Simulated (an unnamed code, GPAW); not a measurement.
# Geometry or basis: what sets the conductance of heptane-1,7-dithiol between two Pt chains, part 2 of 4

Wanted: T(E) of heptane-1,7-dithiol between two Pt chains at a relaxed geometry in two programs, beside the unrelaxed structure.

GPAW 26.7.0 and the unnamed code; unnamed-code plane waves; relaxation of the junction with the lead ends held (the session's first sound run).

So far. Step 2 (Relaxing the atoms): The relaxation lowered the energy of the cell by 2.38 eV.

## Step 3: Plane-wave reference (PBE)

A plane-wave run comes first: its basis does not favour the atoms, so it serves as the reference for the orbital bases.

This step: unnamed-code plane waves; Landauer transmission by layers, zero bias (unnamed code).

input.yaml reads:

```yaml
crystal:
  lattice:
    - [10.8375571816, 0.0, 0.0]
    - [0.0, 11.9959724881, 0.0]
    - [0.0, 0.0, 47.7224722251]
  atoms:
    - { symbol: Pt, position: [0.5, 0.5, 0.0251453863] }
    - { symbol: Pt, position: [0.5, 0.5, 0.0754361589] }
    - { symbol: Pt, position: [0.5, 0.5, 0.1257269316] }
    - { symbol: Pt, position: [0.5, 0.5, 0.1760177042] }
    - { symbol: Pt, position: [0.5, 0.5, 0.2263084768] }
    - { symbol: Pt, position: [0.5, 0.5, 0.2765992495] }
    - { symbol: Pt, position: [0.3961808458, 0.4022132796, 0.3129068741] }
    - { symbol: Pt, position: [0.4035598611, 0.4857997253, 0.3584773941] }
    - { symbol: S, position: [0.3156775897, 0.4559339302, 0.3978362964] }
    - { symbol: H, position: [0.497260516, 0.3488640901, 0.4119635928] }
    - { symbol: C, position: [0.4087200397, 0.3690258814, 0.4217829048] }
    - { symbol: H, position: [0.3563451859, 0.2914976597, 0.4249244072] }
    - { symbol: H, position: [0.4893096316, 0.5020544715, 0.4460223648] }
    - { symbol: C, position: [0.4250769722, 0.4322972863, 0.4494746967] }
    - { symbol: H, position: [0.3364620043, 0.4702154703, 0.4556426056] }
    - { symbol: H, position: [0.554569874, 0.3130681977, 0.4672010847] }
    - { symbol: C, position: [0.4711910365, 0.3589277254, 0.4736949149] }
    - { symbol: H, position: [0.400953232, 0.2953265463, 0.4785730846] }
    - { symbol: H, position: [0.5785268787, 0.4833213037, 0.495467014] }
    - { symbol: C, position: [0.4997263308, 0.4279646379, 0.4999589958] }
    - { symbol: H, position: [0.4210872945, 0.483536011, 0.5044280189] }
    - { symbol: H, position: [0.598170207, 0.2952849141, 0.5214068423] }
    - { symbol: C, position: [0.5280564153, 0.3590364387, 0.5262527367] }
    - { symbol: H, position: [0.4445649684, 0.3133664512, 0.5327543017] }
    - { symbol: H, position: [0.6629827134, 0.4701942339, 0.544283458] }
    - { symbol: C, position: [0.5742599562, 0.4324774127, 0.5504496319] }
    - { symbol: H, position: [0.5101667376, 0.5023749239, 0.5538599586] }
    - { symbol: H, position: [0.6426389914, 0.2917445326, 0.5750759237] }
    - { symbol: C, position: [0.5903841903, 0.3693641031, 0.5781708569] }
    - { symbol: H, position: [0.5017711921, 0.3493943026, 0.587981949] }
    - { symbol: S, position: [0.6834686653, 0.4563293425, 0.6020938459] }
    - { symbol: Pt, position: [0.5958137243, 0.4859607232, 0.6414906321] }
    - { symbol: Pt, position: [0.6034117442, 0.4021886546, 0.6870416268] }
    - { symbol: Pt, position: [0.5, 0.5, 0.7234007505] }
    - { symbol: Pt, position: [0.5, 0.5, 0.7736915232] }
    - { symbol: Pt, position: [0.5, 0.5, 0.8239822958] }
    - { symbol: Pt, position: [0.5, 0.5, 0.8742730684] }
    - { symbol: Pt, position: [0.5, 0.5, 0.9245638411] }
    - { symbol: Pt, position: [0.5, 0.5, 0.9748546137] }
kpoints:
  mp_grid: { grid: [1, 1, 2] }
hamiltonian:
  xc: pbe
scf:
  occupations: { method: fermi_dirac, width: 0.1 }
output:
  transmission:
    leads: [[0, 1]]
    e_range: [-2, 2]
    de: 0.025
    kmesh: [1, 1]
    reduced_basis: true
  write_potential: true
  write_density: true
  volumetric_format: npy
```

Command:

```
$ dft run input.yaml --threads 4 --pin off --max-ram 8192MiB --backend cpu --events-out ev --progress --plain --runs-dir out
```

Numbers of over 12 decimals in the logs are rounded to 6 here.

The log of the run:

```text
[...]
Crystal: 39 atoms, lattice volume = 6204.257 Å³
Basis set: ecut = 420 eV, 121123 PW (Γ)
Bands: 210, of which v1, the nominal top of the filled ones, is band 171 counted from 1 (170 counted from 0)
Symmetry: 1 space group operations
[...]
k-points: 2
[...]
SCF iter   1: F=—  HF=-204116.522943 eV  |F-HF|=—  |Δ(HF+E_count)|=         —  Δρ=1.33e-2  dr2=1.19e2  ethr=1.77e-3  ⟨swp⟩=8.0  Hψ=1777  notcnv=0  defer=18
[...]
SCF iter  13: F=-204114.905837 eV  HF=-204114.905837 eV  |F-HF|=1.63e-7  |Δ(HF+E_count)|=   5.60e-7  Δρ=5.71e-7  dr2=4.05e-8  ethr=2.92e-11  ⟨swp⟩=19.5  Hψ=1576  notcnv=0
SCF 1 converged in 13 iterations: F = -204114.905837 eV  dr2 = 4.05e-8
[...]
transmission: 8 of 80 steps passed
transmission: 16 of 80 steps passed
[...]
transmission: 80 of 80 steps passed
WARN: The input density's exchange-correlation potential varies sharply where the density is thin. Do not read a vacuum level from v_tot or v_xc, or from such a field of the output density. On a cell that repeats whose density bears no net charge and no dipole along the vacuum's axis use v_es (v_loc + v_h of the components); under efield.dipole_correction with no amplitude use v_es + v_field, which holds any external [...]
SCF converged after 13 iterations
the last check of whether an eigenvalue changes by more than its tolerance under the output density was not made (no_room)
Free energy (F): -204114.905837 eV
[...]
Internal energy: -204113.834867 eV  (E = F + TS)
E sigma→0 (E₀):  -204114.370352 eV
Entropy (-TS):   -1.070970 eV (-27.461 meV/atom)
Fermi energy:    -4.329761 eV
[...]
--- Band table (eV) ---
  k-point 0: bands = [... 167 lower, -4.5380, -4.4896, -4.4326, -4.4112, -4.2696, -4.2560, -4.1785, -4.1075, ... 35 higher]
  k-point 1: bands = [... 167 lower, -4.5354, -4.4897, -4.4408, -4.4108, -4.2707, -4.2518, -4.1736, -4.1102, ... 35 higher]
--- Transmission ---
  basis      : 1137 plane waves across, 80 finite elements along
  points     : 1, standing for a mesh of 1 x 1
  filling    : by the input's occupations and mesh, since the crystals that have channels conduct as metals do. If one of these is a semiconductor, that mesh has misplaced its level
  energies   : 161 from -2.000000 to 2.000000 eV about the Fermi level, 0.025000 eV apart; the leads are filled to 0.000000 eV, and channels, transmission and decay are at 0.000000 eV
  crystal 0  : Pt1, at the sites [0, 1], period 2.4000 Å, over 28.80 Å; its Hamiltonian steps by up to 33.0 meV: too much for a lead, lay more layers or, if its atoms are ordered, name the step of that order
    offset         : up to 0.0000 Å between an atom of the period and one for which it stands
    filled         : 4.2 meV over the level at which it is neutral
    channels       : 4.000000e0 a spin
    conductance    : 2.3839e14 S/m² at 300 K; may be off by some 0.0 % by where its bands' edges are placed, 0.0 % from the distance to neutral
  junction   : crystal 0 to crystal 0, 0.70 to 46.02 Å
    transmission   : 4.936987e-3 a spin
    conductance    : 3.0237e11 S/m² at 300 K (3.0234e11 on every other energy)
    error estimate : 0.0 % from the energy spacing and 0.0 % from band edges of the leads and from resonances (wavevectors taken as independent; lower de), 6.1 % from the steps of its leads' Hamiltonians or their offsets (lay more layers), 0.0 % from the distance to neutral
    resistance     : 3.3030e0 Ω µm² beyond half of each lead's own
```

Wall time 7.2 h (4 threads of Arm Neoverse N1, shared host); peak memory 6.7 GiB.

The column dr2 measures how far the density is from self-consistency, as an energy; F and HF (Harris–Foulkes) agree once it is small.

This step gave:

```
free energy                                             : -204114.9058 eV
lead level                                              : 0 eV from the Fermi level
transmission at the Fermi level (one spin)              : 0.004937
open channels of the lead at the Fermi level (one spin) : 4
step of the potential along the lead                    : 33 meV
offset of the lead                                      : 0 Å
filling of the lead less its bulk value, in size        : 4.2 meV
conductance                                             : 0.005074 G₀
```

One spin. Table of transmission, zone mean by energy, zero at the Fermi level:

energy (eV), log10 transmission, zone mean and a bar from the least value:
```
   -2.000       -2.2 ###################
   -1.900       -2.4 #################
   -1.800       -2.7 ##############
   -1.700       -2.9 #############
   -1.625       -0.7 ##############################
   -1.600       -2.2 ##################
   -1.500       -3.5 #########
   -1.400       -3.2 ###########
   -1.300       -2.7 ###############
   -1.200       -0.7 ##############################
   -1.100       -1.9 ####################
   -1.000       -2.3 #################
   -0.900       -2.4 #################
   -0.800       -2.3 #################
   -0.700       -2.3 ##################
   -0.600       -2.1 ####################
   -0.500       -2.1 ####################
   -0.400       -2.0 ####################
   -0.300       -2.6 ###############
   -0.200       -2.1 ###################
   -0.100       -2.3 ##################
    0.000       -2.3 ##################
    0.100       -2.3 ##################
    0.200       -2.2 ###################
    0.300       -2.1 ###################
    0.400       -2.2 ##################
    0.500       -2.6 ###############
    0.600       -3.0 #############
    0.700       -3.2 ###########
    0.800       -3.3 ##########
    0.900       -3.1 ############
    1.000       -3.1 ############
    1.100       -3.2 ###########
    1.200       -3.4 ##########
    1.300       -3.6 ########
    1.400       -3.8 #######
    1.500       -4.0 #####
    1.600       -4.1 ####
    1.700       -4.3 ###
    1.800       -4.4 ##
    1.900       -4.6 #
    2.000       -4.7
```

One spin. The open channels, zone mean by energy, zero at the Fermi level:

```tsv
energy (eV)	open channels, zone mean
-2.000	3
-1.900	3
-1.800	3
-1.700	3
-1.600	4
-1.500	4
-1.400	6
-1.300	6
-1.200	6
-1.100	6
-1.000	6
-0.900	6
-0.800	6
-0.700	6
-0.600	6
-0.500	6
-0.400	4
-0.300	4
-0.200	4
-0.100	4
0.000	4
0.100	4
0.200	4
0.300	3
0.400	3
0.500	3
0.600	3
0.700	3
0.800	1
0.900	1
1.000	1
1.100	1
1.200	1
1.300	1
1.400	1
1.500	1
1.600	1
1.700	1
1.800	1
1.900	1
2.000	1
```

Crystal 0, spin -, k parallel (0, 0); distinct values, listed up to 1.5 1/Å. The Im kz of the slowest decaying states by energy, zero at the Fermi level:

```tsv
energy (eV)	decay 1 (Å⁻¹)	decay 2 (Å⁻¹)	decay 3 (Å⁻¹)	decay 4 (Å⁻¹)
-2.000	0.379	0.605	0.605	1.37
-1.800	0.263	0.492	0.492	1.35
-1.600	0.329	0.329	1.33	1.34
-1.400	1.32	1.32	1.38	1.46
-1.200	1.30	1.30	1.36	1.44
-1.000	1.28	1.28	1.34	1.42
-0.800	1.26	1.26	1.32	1.40
-0.600	1.23	1.24	1.30	1.38
-0.400	0.142	0.142	1.21	1.22
-0.200	0.363	1.19	1.20	1.26
0.000	0.478	1.17	1.18	1.24
0.200	0.560	1.15	1.16	1.21
0.400	0.147	0.625	1.13	1.14
0.600	0.245	0.678	1.11	1.11
0.800	0.0226	0.0282	0.310	0.722
1.000	0.115	0.116	0.362	0.760
1.200	0.156	0.156	0.404	0.794
1.400	0.183	0.183	0.439	0.823
1.600	0.201	0.202	0.470	0.849
1.800	0.214	0.215	0.496	0.872
2.000	0.222	0.223	0.520	0.893
```

Crystal 0, spin -, k parallel (0, 0). The Re kz of states that move upwards by energy, zero at the Fermi level:

```tsv
energy (eV)	channel 1 (Å⁻¹)	channel 2 (Å⁻¹)	channel 3 (Å⁻¹)	channel 4 (Å⁻¹)	channel 5 (Å⁻¹)	channel 6 (Å⁻¹)
-2.000	-0.640	-0.639	0.727	-	-	-
-1.800	-0.600	-0.599	0.747	-	-	-
-1.600	-0.561	-0.561	0.0810	0.768	-	-
-1.400	-0.524	-0.523	0.198	0.198	0.289	0.790
-1.200	-0.487	-0.486	0.402	0.452	0.452	0.814
-1.000	-0.450	-0.449	0.490	0.628	0.628	0.840
-0.800	-0.413	-0.413	0.564	0.793	0.793	0.869
-0.600	-0.377	-0.376	0.627	0.904	0.978	0.978
-0.400	-0.340	-0.339	0.682	0.946	-	-
-0.200	-0.302	-0.301	0.729	0.999	-	-
0.000	-0.262	-0.262	0.768	1.07	-	-
0.200	-0.221	-0.220	0.800	1.17	-	-
0.400	-0.174	-0.173	0.828	-	-	-
0.600	-0.118	-0.117	0.853	-	-	-
0.800	0.875	-	-	-	-	-
1.000	0.896	-	-	-	-	-
1.200	0.915	-	-	-	-	-
1.400	0.933	-	-	-	-	-
1.600	0.951	-	-	-	-	-
1.800	0.968	-	-	-	-	-
2.000	0.985	-	-	-	-	-
```

The electrostatic potential energy of an electron (with the applied field's), less the Fermi level, planar mean oscillates, so the rows of the table below give means over windows of 2 Å about each position, cut where the curve ends. Its first 14 maxima inside the range that stand out by 2 % of the span (Å: eV): 2.4: 5.83, 4.8: 5.82, 7.2: 5.78, 9.5: 5.72, 11.9: 5.60, 14.0: 4.89, 16.0: 5.14, 18.0: 4.89, 20.7: 4.53, 22.1: 4.20, 23.3: 4.35, 24.5: 4.35, 25.7: 4.20, 27.0: 4.53. Its first 14 minima: 1.2: 4.61, 3.6: 4.61, 6.0: 4.57, 8.4: 4.53, 10.9: 4.46, 13.3: 4.22, 14.9: 4.09, 17.2: 3.98, 20.1: 4.04, 21.5: 3.91, 22.7: 3.90, 23.9: 3.84, 25.1: 3.90, 26.2: 3.91.

Table of electrostatic potential energy of an electron (with the applied field's), less the Fermi level, planar mean by z; means over each step:

```tsv
z (Å)	electrostatic potential energy of an electron (with the applied field's), less the Fermi level, planar mean (eV)
0	5.36
2	5.30
4	5.17
6	5.09
8	5.10
10	5.17
12	5.11
14	4.45
16	4.63
18	4.46
20	4.24
22	4.04
24	4.12
26	4.11
28	4.22
30	4.43
32	4.63
34	4.51
36	5.11
38	5.23
40	5.19
42	5.12
44	5.13
46	5.21
```

The valence density, planar mean oscillates, so the rows of the table below give means over windows of 2.39 Å about each position, cut where the curve ends. Its first 14 maxima inside the range that stand out by 2 % of the span (Å: e/Å³): 1.2: 0.124, 3.6: 0.124, 6.0: 0.124, 8.4: 0.123, 10.7: 0.123, 13.3: 0.123, 14.9: 0.124, 17.2: 0.123, 19.7: 0.0440, 21.6: 0.0421, 22.5: 0.0409, 23.9: 0.0412, 25.2: 0.0410, 26.1: 0.0422. Its first 14 minima: 2.4: 0.0140, 4.8: 0.0141, 7.2: 0.0141, 9.5: 0.0142, 11.9: 0.0145, 14.0: 0.0362, 16.0: 0.0184, 18.2: 0.0234, 20.7: 0.0273, 22.1: 0.0384, 23.3: 0.0317, 24.5: 0.0316, 25.7: 0.0384, 27.0: 0.0273.

Valence density, planar mean against z; means over each step:

```tsv
z (Å)	valence density, planar mean (e/Å³)
1.20	0.0579
3.58	0.0579
5.97	0.0579
8.36	0.0579
10.75	0.0580
13.14	0.0632
15.53	0.0648
17.92	0.0581
20.31	0.0371
22.70	0.0384
25.09	0.0384
27.48	0.0368
29.87	0.0595
32.26	0.0639
34.65	0.0620
37.04	0.0580
39.43	0.0579
41.82	0.0579
44.21	0.0579
46.60	0.0624
```

The largest of the program's own error estimates on the conductance is 6.1 %. T at the Fermi level is 0.00494; the potential still steps by 33 meV from one lead period to the next, more than the program accepts for a lead, so the cell is too short for a firm reference, and the program's own error estimates apply.

(Part 2 of 4 ends here.)

[Logs are printed without paths, hosts, clocks, repeated set-up lines and the standing remarks that a program may print on its own settings, such as how far it seeks lower states.]

[Hosts, paths, dates, database ids (printed as entryN), source tags and the programs' standing remarks are cut or masked in the printed files.]
